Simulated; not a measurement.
# Yb, beta-Sn type: geometry optimisation

Level of theory: DFT, PBE, plane waves (420 eV) with PAW, scalar-relativistic.

k-point mesh 10×10×7, Fermi-Dirac smearing 0.1 eV, no spin polarisation. Cell and atoms relax.

Starting structure:

```yaml
crystal:
  lattice:
    - [-3.41120, 3.41120, 1.86252]
    - [3.41120, -3.41120, 1.86252]
    - [3.41120, 3.41120, -1.86252]
  atoms:
    - { symbol: Yb, position: [0.00000, 0.00000, 0.00000] }
    - { symbol: Yb, position: [0.75000, 0.25000, 0.50000] }
```

Q: The pressure at the start is -1.7 GPa. By how much does the volume change?

A: From 43.35 to 35.53 Å³ per atom, -18.0 %. The final cell has a = 3.684 Å, c = 6.047 Å (c/a = 1.641).

The cell has left the beta-Sn structure type; it ends in P6_3/mmc.

Q: How much energy does the relaxation gain?

A: 373.3 meV per atom.

The k-point mesh keeps fewer symmetry operations than the starting structure has, so the cell can leave it.

Timing: the PBE relaxation behind this (2 atoms in its input) took 14 min on one thread of Intel Xeon Platinum 8259CL (Skylake/Cascade Lake). The host was shared, so the time is rough. The program was a development build.
